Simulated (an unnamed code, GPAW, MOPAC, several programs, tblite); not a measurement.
## What each method gives for SnSe (GeS-type puckered monolayer)

A free-standing GeS-type puckered monolayer of SnSe, relaxed with r2SCAN in the unnamed code, was computed with several methods. The sheet's in-plane cell has a = 4.606 Å, b = 4.161 Å (γ = 90.0°), and its outermost atoms lie 2.92 Å apart along the normal. Around Sn lie 3 Se at 2.70–2.80 Å; around Se lie 3 Sn at 2.70–2.80 Å. The calculation is spin-unpolarised, and the structure need not be a phase that has been made.

```
Sn Se
1.0
     4.60570    0.00000    0.00000
     0.00000    4.16116    0.00000
     0.00000    0.00000   28.96767
Sn Se
2 2
Direct
  0.09828 0.00000 0.37827
  0.59828 0.50000 0.27763
  0.50172 0.50000 0.36956
  0.00172 0.00000 0.28634
```
Two periodic directions, a and b.

Gaps and times are for a single point on this cell. Times are rough, from shared hosts (Arm Neoverse V1), and each method has its own mesh and cell size. PM6 (MOPAC), PM7 (MOPAC), GFN1-xTB (tblite), GFN2-xTB (tblite) treat a cluster of cells at its zone centre, which samples few k points: where these miss a band edge, the gap comes out too large for that reason alone. Gaps from k meshes are read at a limited set of points (mesh, symmetry points, PBE's band edges), so each method's own least gap may be somewhat smaller. xTB and the PM methods were fitted mostly to molecules, and can miss a solid's gap by electronvolts. Minimal bases can be far off for gaps. GLLB-SC's gap includes the derivative discontinuity. d marks a direct gap, i an indirect one (no mark: not told apart), a dash a value that wasn't computed or didn't pass its checks.

```tsv
method	kind	gap (eV)	atoms computed	processor time
PM7 (MOPAC)	semi-empirical	6.01	16	-
PM6 (MOPAC)	semi-empirical	4.66	16	-
GFN1-xTB (tblite)	tight binding	2.05	16	-
GFN2-xTB (tblite)	tight binding	2.95	16	-
PBE/single zeta (GPAW)	small basis	1.28 i	4	-
light PBE (260 eV and a coarse mesh)	light plane-wave	1.18 i	4	6.6 s
PBE	semilocal	1.19 i	4	42 s
GLLB-SC (GPAW)	model potential	2.13	4	-
r2SCAN	semilocal	1.48 i	4	120 s
```

Against r2SCAN (1.48 eV) and with closed or daggered gaps left aside, the nearest gap at the points sampled is that of PBE/single zeta (GPAW) (-0.20 eV) and the farthest that of PM7 (MOPAC) (+4.53 eV). r2SCAN is only a yardstick of convenience: semilocal gaps usually lie below measured ones, which GLLB-SC and hybrids aim to mend.

Spin-orbit coupling is left out, which matters wherever the heavy atoms make up the band edges.
